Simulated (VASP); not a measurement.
# BaTe: molecular dynamics with a monitored distance, by stops when the distance exceeds

BaTe, Fm-3m (no. 225), 8 atoms in the cell. PBE, molecular dynamics; PAW potentials Ba_sv, Te (PBE set).

| Stops when the distance exceeds (Å) | Largest distance met (Å) | Steps run | Mean temperature (K) | Time (s) |
|---|---|---|---|---|
| 3.615 | 3.447 | 80 | 730 | 162 |
| 5.456 | 3.447 | 80 | 730 | 162 |

Limits: 320 fs of 8 atoms are too short for converged averages; the distance is that to the nearest periodic copy, which so small a cell caps.

## Input of the first row

INCAR:
```
ALGO     = Normal         # electronic algorithm
ANDERSEN_PROB= 0.05         
EDIFF    = 1E-5           # SCF threshold, eV
ENCUT    = 200            # plane-wave cutoff, eV
GGA      = PE             # functional
IBRION   = 0              # ionic algorithm
ISIF     = 2              # what is computed and relaxed
ISMEAR   = 0              # smearing method
ISYM     = 0            
KPAR     = 2            
LASPH    = True           # aspherical terms in the spheres
LCHARG   = False          # write CHGCAR
LREAL    = Auto         
LWAVE    = False          # write WAVECAR
MDALGO   = 1            
NELM     = 60             # most SCF steps
NELMIN   = 4            
NSW      = 80             # ionic steps
POTIM    = 4.0            # step
PREC     = Normal         # precision mode
RANDOM_SEED= 205807 0 0   
SIGMA    = 0.05           # smearing width, eV
TEBEG    = 1000         
TEEND    = 1000         
VALUE_MAX= 3.615        
VALUE_MIN= 1.705         
```

KPOINTS:
```
k-points
0
Monkhorst-Pack
  2 2 2
```

ICONST:
```
R 1 8 7
```

POSCAR:
```
BaTe
1.0
    6.8200000000      0.0000000000      0.0000000000
    0.0000000000      6.8200000000      0.0000000000
    0.0000000000      0.0000000000      6.8200000000
Ba Te
4 4
Direct
    0.0000000000      0.0000000000      0.0000000000
    0.0000000000      0.5000000000      0.5000000000
    0.5000000000      0.0000000000      0.5000000000
    0.5000000000      0.5000000000      0.0000000000
    0.5000000000      0.0000000000      0.0000000000
    0.5000000000      0.5000000000      0.5000000000
    0.0000000000      0.0000000000      0.5000000000
    0.0000000000      0.5000000000      0.0000000000
```

Commands:
```
cat potpaw_PBE.64/Ba_sv/POTCAR potpaw_PBE.64/Te/POTCAR > POTCAR
mpirun -np 2 vasp_std > vasp.out
```

Changes of the last row against the first:
```
- VALUE_MAX = 3.615
+ VALUE_MAX = 5.456
```

VASP 6.6.1 took 162 s on 2 cores (Intel Xeon 6975P-C (Granite Rapids)), a shared host.
